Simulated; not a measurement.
The calculation used DFT PBE, scalar-relativistic, plane waves, PAW, and for the lanthanide a 4f-in-core norm-conserving potential. Settings: cutoff 630 eV, Γ-centred meshes spaced at most about 0.3 Å⁻¹, and about 0.25 Å⁻¹ or finer for metals (2π included), Gaussian smearing. Spin is collinear in cells that carry moments; the others ran without spin or lost their moments.

Each guess is relaxed in cell and atoms at zero pressure, on a coarse mesh first where it starts far from rest and then on a converged one. The steps can't lower the symmetry of the start, but it can rise. Energies are static (0 K, no zero-point motion).

Two unrelaxed guesses for SrDy3Ru:

A.

```cif
data_structure
_symmetry_space_group_name_H-M 'Pm-3m'
_symmetry_Int_Tables_number 221
_cell_length_a 5.0517
_cell_length_b 5.0517
_cell_length_c 5.0517
_cell_angle_alpha 90.000
_cell_angle_beta 90.000
_cell_angle_gamma 90.000
_cell_volume 128.92
loop_
_atom_site_label
_atom_site_type_symbol
_atom_site_symmetry_multiplicity
_atom_site_Wyckoff_symbol
_atom_site_fract_x
_atom_site_fract_y
_atom_site_fract_z
_atom_site_occupancy
Sr1 Sr 1 b 0.50000 0.50000 0.50000 1
Dy1 Dy 3 c 0.00000 0.50000 0.50000 1
Ru1 Ru 1 a 0.00000 0.00000 0.00000 1
```

B.

```cif
data_structure
_symmetry_space_group_name_H-M 'P6/mmm'
_symmetry_Int_Tables_number 191
_cell_length_a 5.2159
_cell_length_b 5.2159
_cell_length_c 5.4857
_cell_angle_alpha 90.000
_cell_angle_beta 90.000
_cell_angle_gamma 120.000
_cell_volume 129.25
loop_
_atom_site_label
_atom_site_type_symbol
_atom_site_symmetry_multiplicity
_atom_site_Wyckoff_symbol
_atom_site_fract_x
_atom_site_fract_y
_atom_site_fract_z
_atom_site_occupancy
Sr1 Sr 1 b 0.00000 0.00000 0.50000 1
Dy1 Dy 3 g 0.50000 0.00000 0.50000 1
Ru1 Ru 1 a 0.00000 0.00000 0.00000 1
```

Question: Where do they end, and which end is lower?

Answer: B ends lower, by 0.32 eV/atom. A: Pm-3m at 25.8 Å³/atom → Pm-3m (antiperovskite type) at 30.5 Å³/atom; B: P6/mmm at 25.8 Å³/atom → P6/mmm at 37.7 Å³/atom. Counting all near atoms (those within 1.25 times the shortest distance at each site; a plus sign parts nearer from farther groups), the end of A has Sr 6, Dy 2, Ru 12+8 and the end of B has Sr 2, Dy 6+4, Ru 2. End of A. Conventional cell: a = 5.345 Å. Around Sr lie 6 Dy at 2.67 Å; around Dy lie 2 Sr at 2.67 Å, 4 Ru at 3.78 Å and 8 Dy at 3.78 Å; Ru is surrounded by 12 Dy at 3.78 Å. End of B. Conventional cell: a = 6.799 Å, c = 4.714 Å. Sr is surrounded by 2 Ru at 2.36 Å and 6 Dy at 3.40 Å; Dy has 4 Dy at 3.40 Å and 2 Sr at 3.40 Å; around Ru lie 2 Sr at 2.36 Å.

Ends held by symmetry can be saddle points. Neither end is the lowest form computed: that has the antiperovskite type, space group Pm-3m (No. 221) and lies 1.64 eV/atom below the better end. Even the lowest of the cells shown lies +1.51 eV/atom against the elements. The magnetic state reached may not be the lowest. Some structure types and database cells were kept out of the candidates from the start, so a known form may be missing.

The lanthanide is trivalent by construction, without f bands, f moments or other valences. The reference runs of the other elements, and any phases without the lanthanide, used 420 eV, which shifts energies against them by under 10 meV/atom. The lanthanide's reference is the lowest of its hcp, dhcp and fcc cells.
